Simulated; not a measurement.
System: LuN (rock salt type, first atom moved by 0.06 Å along [111]), 2 atoms in the cell.

```
Lu N
1.0
     0.00000    2.38000    2.38000
     2.38000    0.00000    2.38000
     2.38000    2.38000    0.00000
Lu N
1 1
Direct
  0.00728 0.00728 0.00728
  0.50000 0.50000 0.50000
```

Code and potentials: built-in PAW hard set, 700 eV. Settings: k-mesh 4×4×4 Γ-centred; Fermi–Dirac smearing of 0.05 eV; no spin polarisation; no spin–orbit coupling. For HSE06: exchange singularity: Wigner-Seitz.

Plain PBE gives:

```json
{
 "Pressure": "0.61 GPa",
 "Gap on the mesh": "no clear gap"
}
```

| atom | Fx (eV/Å) | Fy (eV/Å) | Fz (eV/Å) |
| --- | --- | --- | --- |
| Lu1 | -0.011 | -0.011 | -0.011 |
| N2 | 0.011 | 0.011 | 0.011 |

(1) What changes under HSE06?

## Answers

(1) The pressure falls by 0.13 GPa to 0.48 GPa; gap on the mesh: 1.01 eV; the forces move by 23 meV/Å (rms):

| atom | Fx (eV/Å) | Fy (eV/Å) | Fz (eV/Å) |
| --- | --- | --- | --- |
| Lu1 | 0.002 | 0.002 | 0.002 |
| N2 | -0.002 | -0.002 | -0.002 |

The stress includes the program's correction for the finite plane-wave basis.

The k-mesh is coarse, so these values belong to this mesh and can lie far from the converged ones. Where the force pushes the moved atom further off its site, the soft mode may be real or faked by the k-mesh. A gap read on the mesh is an upper bound of this method's gap, since the mesh can miss a band edge. Spin–orbit coupling is left out; with heavy elements it can shift the gap and split levels by tenths of an eV. Potentials made with PBE were used with another functional (at least in: built-in PAW hard set, 700 eV (HSE06)).

One of the runs behind this (2 atoms in its input), took 2.2 s (wall time) on one thread (processor not recorded). The command was `dft run input.yaml --threads 1`. The host was shared, and the program was a development build.
